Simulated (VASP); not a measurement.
Here is a VASP 6.6.1 calculation.

File POSCAR:

```
MnS2
1.0
    0.0000000000      2.8521457500      2.8521457500
    2.8521457500      0.0000000000      2.8521457500
    2.8521457500      2.8521457500      0.0000000000
Mn S
1 2
Direct
    0.0000000000      0.0000000000      0.0000000000
    0.2500000000      0.2500000000      0.2500000000
    0.7500000000      0.7500000000      0.7500000000
```

Contents of INCAR.step1:

```
SYSTEM = MnS2
ALGO = Fast ; EDIFF = 1E-6
ENCUT = 900 ; GGA = PE
ISIF = 2 ; ISMEAR = -1
ISPIN = 2 ; LASPH = .TRUE.
LCHARG = .TRUE. ; LMAXMIX = 4
LORBIT = 11 ; LREAL = .FALSE.
LWAVE = .FALSE. ; MAGMOM = 4 0 0
NBANDS = 24 ; NELM = 150
PREC = Accurate ; SIGMA = 0.05
```

The input KPOINTS.step1:

```
k-points
0
G
  6 6 6
  0 0 0
```

The input INCAR.step2:

```
SYSTEM = MnS2
ALGO = Fast ; EDIFF = 1E-6
ENCUT = 900 ; GGA = PE
ICHARG = 11 ; ISIF = 2
ISMEAR = 0 ; ISPIN = 2
LASPH = .TRUE. ; LCHARG = .FALSE.
LMAXMIX = 4 ; LORBIT = 11
LREAL = .FALSE. ; LWAVE = .FALSE.
MAGMOM = 4 0 0 ; NBANDS = 24
NELM = 150 ; PREC = Accurate
SIGMA = 0.05
```

The input KPOINTS.step2:

```
path GXWKGLUWLK,UX
10
line-mode
reciprocal
 0.0000000000  0.0000000000  0.0000000000  G
 0.5000000000  0.0000000000  0.5000000000  X

 0.5000000000  0.0000000000  0.5000000000  X
 0.5000000000  0.2500000000  0.7500000000  W

 0.5000000000  0.2500000000  0.7500000000  W
 0.3750000000  0.3750000000  0.7500000000  K

 0.3750000000  0.3750000000  0.7500000000  K
 0.0000000000  0.0000000000  0.0000000000  G

 0.0000000000  0.0000000000  0.0000000000  G
 0.5000000000  0.5000000000  0.5000000000  L

 0.5000000000  0.5000000000  0.5000000000  L
 0.6250000000  0.2500000000  0.6250000000  U

 0.6250000000  0.2500000000  0.6250000000  U
 0.5000000000  0.2500000000  0.7500000000  W

 0.5000000000  0.2500000000  0.7500000000  W
 0.5000000000  0.5000000000  0.5000000000  L

 0.5000000000  0.5000000000  0.5000000000  L
 0.3750000000  0.3750000000  0.7500000000  K

 0.6250000000  0.2500000000  0.6250000000  U
 0.5000000000  0.0000000000  0.5000000000  X
```

Potentials or basis: VASP PAW PBE potentials, release 64 (Mn_pv, S).

The run is started by

```console
$ cat potpaw_PBE.64/Mn_pv/POTCAR potpaw_PBE.64/S/POTCAR > POTCAR
$ cp INCAR.step1 INCAR
$ cp KPOINTS.step1 KPOINTS
$ mpirun -np 1 vasp_std > vasp.out
$ cp INCAR.step2 INCAR
$ cp KPOINTS.step2 KPOINTS
$ mpirun -np 1 vasp_std > vasp.out
```

Task: Predict the band gap along the path.

Result: None (metal or under the smearing width).

Task: Estimate the net moment.

Result: 2.16 μB per cell.

Caveat: a cell with one magnetic atom can't hold antiferromagnetic order, which such compounds often take; semilocal functionals often make such compounds metallic where correlation or magnetic order opens a gap, which also shifts bond lengths.

Timing: the PBE band structure behind this (3 atoms in its input) took 5.7 min of wall time on one MPI rank of AMD EPYC 7R13 (Zen 3). The host was shared with other jobs.
